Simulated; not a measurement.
How far is this Al3InAs4 from the hull?

All numbers below come from DFT PBE, scalar-relativistic, plane waves, PAW. All cells share a 420 eV cutoff and Γ-centred k meshes spaced at most about 0.3 Å⁻¹ (about 0.25 or finer for metals, 2π included). No spin polarisation.

Formation energies are uncorrected and refer to the elements' standard structures at the same level.

All energies are static (0 K, no zero-point motion). For metals, differences of a few meV/atom aren't resolved. The reference form of As is held partly by dispersion forces, which this level lacks.

The competitors are the elements and 3 reference phases of this chemical system (from databases or known types: AlAs, In3As, InAs), relaxed at the same level; other known phases may be missing.

The candidate was reached from: Al and In ordered on zinc blende sites.

```
CELL_PARAMETERS angstrom
4.12522 0.00000 0.00000
0.00000 4.12522 0.00000
0.00000 0.00000 11.69310
ATOMIC_POSITIONS crystal
Al 0.50000 0.50000 0.25917
Al 0.00000 0.00000 0.50000
Al 0.50000 0.50000 0.74083
In 0.00000 0.00000 0.00000
As 0.50000 0.00000 0.14072
As 0.00000 0.50000 0.37962
As 0.50000 0.00000 0.62038
As 0.00000 0.50000 0.85928
```

Question: Into what would it decompose?

Answer: Its formation energy is -0.414 eV/atom. The lowest competing mixture at this composition is this:

```csv
phase,space group,source,share of atoms,ΔE_f (eV/atom)
AlAs,F-43m (No. 216),COD,0.7500,-0.487
InAs,F-43m (No. 216),COD,0.2500,-0.244
```

The mixture lies at -0.426 eV/atom, and the candidate lies 12 meV/atom above it (13 meV/atom from unrounded values). The candidate matches no cell in the subsets of the Crystallography Open Database and the Materials Project at hand. That margin is within the range where metastable phases are often made. Checks: phonons real on a 2×2×1 q mesh, imaginary between its points (to 16i cm⁻¹, which can come from the interpolation).
